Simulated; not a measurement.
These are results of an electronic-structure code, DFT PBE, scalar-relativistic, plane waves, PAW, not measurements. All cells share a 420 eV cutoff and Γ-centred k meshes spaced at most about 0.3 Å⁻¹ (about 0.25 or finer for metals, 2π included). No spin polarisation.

Each guess is relaxed in cell and atoms at zero pressure, on a coarse mesh first where it starts far from rest and then on a converged one. The steps can't lower the symmetry of the start, but it can rise. Energies are static (0 K, no zero-point motion).

Two unrelaxed guesses for Sn2GeO3:

A.

```
Sn Ge O
1.0
     3.77471    0.00000    0.00000
     0.00000    3.77471    0.00000
     0.00000    0.00000   14.40387
Sn Ge O
4 2 6
Direct
  0.00000 0.50000 0.07950
  0.00000 0.50000 0.41283
  0.50000 0.00000 0.92050
  0.50000 0.00000 0.58717
  0.00000 0.50000 0.74617
  0.50000 0.00000 0.25383
  0.00000 0.00000 0.66667
  0.00000 0.00000 0.00000
  0.00000 0.00000 0.33333
  0.50000 0.50000 0.66667
  0.50000 0.50000 0.00000
  0.50000 0.50000 0.33333
```

B.

```
Sn Ge O
1.0
     5.65048    0.00000    0.00000
    -2.82524    4.89346    0.00000
     0.00000    0.00000    3.41791
Sn Ge O
2 1 3
Direct
  0.33333 0.66667 0.00000
  0.66667 0.33333 0.00000
  0.00000 0.00000 0.00000
  0.50000 0.00000 0.50000
  0.50000 0.50000 0.50000
  0.00000 0.50000 0.50000
```

Problem. Do they relax into the same structure? If not, which is lower?

Solution. No. A ends lower, by 0.70 eV/atom. A: P4/nmm at 17.1 Å³/atom → P4/nmm at 17.6 Å³/atom; B: P6/mmm at 15.8 Å³/atom → P6/mmm at 15.9 Å³/atom. The shortest distance is 2.13 Å (Ge–O) in the end of A and 2.32 Å (Sn–O) in the end of B. End of A. Conventional cell: a = 3.792 Å, c = 14.703 Å. Sn on its first site has 4 O at 2.24 Å; Ge has 4 O at 2.13 Å; O on a site of symmetry 2mm has 2 Ge at 2.13 Å, 2 Sn at 2.24 Å and 4 O at 2.68 Å; 2 more sites not described. End of B. Conventional cell: a = 5.968 Å, c = 3.094 Å. Around Sn lie 6 O at 2.32 Å, 2 Sn at 3.09 Å, 3 Ge at 3.45 Å and 3 Sn at 3.45 Å; around Ge lie 2 Ge at 3.09 Å, 12 O at 3.36 Å and 6 Sn at 3.45 Å; O is surrounded by 4 Sn at 2.32 Å, 6 O at 2.98–3.09 Å and 4 Ge at 3.36 Å.

Ends held by symmetry can be saddle points. Neither end is the lowest form computed: that has space group Pmn2_1 (No. 31) and lies 12 meV/atom below the better end. No dispersion correction is applied, so the spacing and binding between layers, chains or molecules are poorly described (P4/nmm), and this can change margins and order among such cells. Some candidate types were left out of the draw beforehand, so a known form may be missing.
